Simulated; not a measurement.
Input and command of a plane-wave DFT calculation:

```yaml
crystal:
  lattice:
    - [7.1017891909, 0.0, 0.0]
    - [-3.5508945955, 6.1503298517, 0.0]
    - [0.0, 0.0, 9.4554699868]
  atoms:
    - { symbol: Cs, position: [0.3333333333, 0.6666666667, 0.5002737807] }
    - { symbol: Cs, position: [0.6666666667, 0.3333333333, 1.0002737807] }
    - { symbol: Cs, position: [0.3333333333, 0.6666666667, -0.0002737807] }
    - { symbol: Cs, position: [0.6666666667, 0.3333333333, 0.4997262193] }
    - { symbol: I, position: [0.0, 0.0, 0.25] }
    - { symbol: I, position: [0.0, 0.0, 0.75] }
basis:
  ecutwfc: 420
kpoints:
  mp_grid: { grid: [6, 6, 4] }
hamiltonian:
  xc: pbe
scf:
  occupations: { method: gaussian, width: 0.1 }
output:
  forces: true
  stress: true
  eigenvalues: true
relax:
  adjacent_minimum: "off"
  f_tol: 0.01
  max_steps: 80
  cell: { stress_tol: 0.05 }
```

```bash
dft run input.yaml --threads 1 --pin off --max-ram 2560MiB --backend cpu --events-out ev --progress --plain --runs-dir out
```

Processor: Intel(R) Xeon(R) 6975P-C (Granite Rapids), 1 thread, on a host shared with other jobs.

Question: How long does it run, and how much memory does it take?

Answer: About 31 s on 1 thread of Intel(R) Xeon(R) 6975P-C (Granite Rapids) (shared host), peak memory 0.76 GiB. It solves 42 bands at 21 k points (the mesh reduced by the symmetry that the task leaves, which can be less than the crystal's) with about 8053 plane waves (on the last cell), in 15 SCF iterations over 2 ionic steps.
